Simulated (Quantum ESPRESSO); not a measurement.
CuO: equation of state with PBEsol

The system is CuO.

```
CELL_PARAMETERS angstrom
3.17953 0.00000 0.00000
-1.58977 2.75356 0.00000
0.00000 0.00000 4.43149
ATOMIC_POSITIONS crystal
Cu 0.00000 0.00000 0.00000
Cu 0.00000 0.00000 0.50000
O 0.33333 0.66667 0.25000
O 0.66667 0.33333 0.75000
```

Measurements of this composition are mostly on another form, of space group No. 15.

| Quantity | Value |
| --- | --- |
| Program | Quantum ESPRESSO 7.5 |
| Task | equation of state |
| Functional | PBEsol |
| Potentials or basis | GBRV 1.5 PBEsol |
| Cutoff | 762 eV |
| Density cutoff | 6095 eV |
| k mesh | 10 × 10 × 6 |
| Occupations | fermi-dirac, width 0.05 eV |
| Spin | no spin polarisation |

```json
{"Equilibrium volume": "9.61 Å³/atom", "Bulk modulus at fixed shape and positions": "190 GPa", "Pressure derivative of the bulk modulus": "4.7"}
```

Energy against volume, from the lowest point:
```tsv
volume (Å³/atom)	energy (meV/atom)
9.117	15.95
9.311	5.27
9.505	0.15
9.699	0.00
9.893	4.25
10.087	12.43
10.281	24.14
```

All runs of the series together: 16 min on 1 thread of Intel(R) Xeon(R) Processor @ 2.50GHz (Skylake/Cascade Lake) (shared host).

Caveat: the cell was scaled at fixed shape and fractional positions, which overstates the stiffness of a crystal with free parameters, most of all of layers and chains; the run has no spin polarisation.
